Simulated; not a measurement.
**Energy, volume and coordination in Sb5S2**

Theory: DFT PBE, scalar-relativistic, plane waves, PAW. All cells share a 420 eV cutoff and Γ-centred k meshes spaced about 0.3 Å⁻¹ or finer (0.25 for metals, 2π included). No spin polarisation.

Temperature and zero-point effects are left out. Rows are sorted by volume; energies count from the lowest form computed. Coordination counts Sb atoms around S (those within 1.25 times the shortest such distance or 1.15 times the sum of covalent radii, 1.27 where that leaves under three; a plus sign parts nearer from farther groups; a slash parts the counts of unlike sites).

```tsv
row	form	source	atoms	coordination	V (Å³/atom)	gap on mesh (eV)	ΔE (meV/atom)
1	P2_1/m	invented	14	S 1+2/2+2	27.9	0	64
2	R-3m	invented	7	S 3+3	28.0	0	0
3	R-3m	invented	7	S 4	28.4	0	149
4	C2	invented	7	S 3+1	29.3	0	120
5	R-3m	invented	7	S 3	29.5	0	?
6	C2/m	invented	7	S 3	30.5	0	123
```

The cell of row 5:

```xyz
7
Lattice="2.0454 1.1809 14.2375 -2.0454 1.1809 14.2375 0.0000 -2.3618 14.2375" Properties=species:S:1:pos:R:3 pbc="T T T"
Sb    0.0000    0.0000   18.3458
Sb    0.0000    0.0000   30.3963
Sb    0.0000    0.0000   24.3666
Sb    0.0000    0.0000   12.3161
Sb    0.0000    0.0000    0.0000
S     0.0000    0.0000    5.4272
S     0.0000    0.0000   37.2852
```

Question: Estimate the missing energy, and say where the row ranks.

Answer: 122 meV/atom, which puts it level, within the accuracy, with row 4 and level, within the accuracy, with row 6. Counting Sb atoms around S, row 5 has S 3 and the lowest form (row 2) has S 3+3. Row 5 and the lowest form (row 2) both hold Sb–Sb nets.

An observed structure of this formula, if there is one, may be missing.

For metals, differences of a few meV/atom aren't resolved. No dispersion correction is applied, so the spacing and binding between layers, chains or molecules are poorly described (R-3m at 28.0 Å³/atom, R-3m at 29.5 Å³/atom), and this can change margins and order among such cells. Spin–orbit coupling, which can matter for Sb, is left out. In R-3m at 28.0 Å³/atom, C2, R-3m at 29.5 Å³/atom, C2/m, R-3m at 28.4 Å³/atom an odd number of electrons in the primitive cell allows no gap without spin; a larger cell or a magnetic state could open one. Cells relaxed within their symmetry can be saddle points. Some structure types and database cells were kept out of the candidates from the start, so a known form may be missing.

The cell of row 5 is a slab of Sb layers capped on both faces by S, so that sulfur faces sulfur across an open gap. Each S keeps its three short bonds to Sb but has no Sb on its outer side. In the lowest form S has a second, longer set of Sb neighbours, the secondary bonding typical of antimony sulfides. Losing these contacts probably accounts for much of the 122 meV/atom, though missing dispersion attraction across the gap may contribute.

Neither coordination nor density alone sets the order. The two densest forms are the two lowest, but row 3, only slightly less dense, is the highest, and its fourfold S lies above all the forms with threefold S. How the Sb–Sb network accommodates sulfur therefore probably matters as well.

The energies rank these forms only against each other; they don't show that any would survive decomposition into antimony and stibnite, the well-established sulfide.

Time and hardware: 12 of the runs behind this (PBE cell relaxation; inputs of 7 to 14 atoms) needed 53 s to 18 min of wall time each (median 4.3 min), on one thread of Arm Neoverse V1. Launch command: `dft run input.yaml --threads 1 --pin off --max-ram 2560MiB --backend cpu --events-out ev --progress --plain --runs-dir out`. The hosts were shared with other jobs. The program was a development build.
